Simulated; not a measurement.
A crystal relaxed with r2SCAN in a plane-wave code has space group Pm-3m (No. 221) and a = 3.803 Å.

```csv
atom,site,x,y,z
Sr,1a,0.0000,0.0000,0.0000
Xx,1b,0.5000,0.5000,0.5000
O,3c,0.5000,0.5000,0.0000
```

With r2SCAN the valence top lies at R and the conduction bottom at Γ, 0.95 eV higher; the smallest vertical gap, at Γ, is 1.71 eV. With HSE06 the valence top lies at R and the conduction bottom at Γ, 2.01 eV higher; the smallest vertical gap, at Γ, is 2.74 eV. Meshes: r2SCAN 6×6×6, HSE06 4×4×4. r2SCAN's ε∞ is 4.3 in all directions.

Task: Which element is Xx?
A. Sn
B. Pb
C. Ge
D. C

Result: C. Xx is Ge: SrGeO3 (cubic perovskite). Sr is surrounded by 12 O at 2.69 Å; Ge is surrounded by 6 O at 1.90 Å; O is surrounded by 2 Ge at 1.90 Å and 4 Sr at 2.69 Å.

Spin-unpolarised throughout. Whether this structure exists isn't addressed.

Spin-orbit coupling is left out.

The meshes of the hybrids are coarse, so their gaps aren't converged to the digits shown.

Cost: 8 timed runs behind this (inputs of 5 atoms) took 0.49 to 14 s of wall time each (median 3.1 s), on 4 threads of Intel Xeon 6975P-C (Granite Rapids). The hosts were shared with other jobs. The program was a development build.
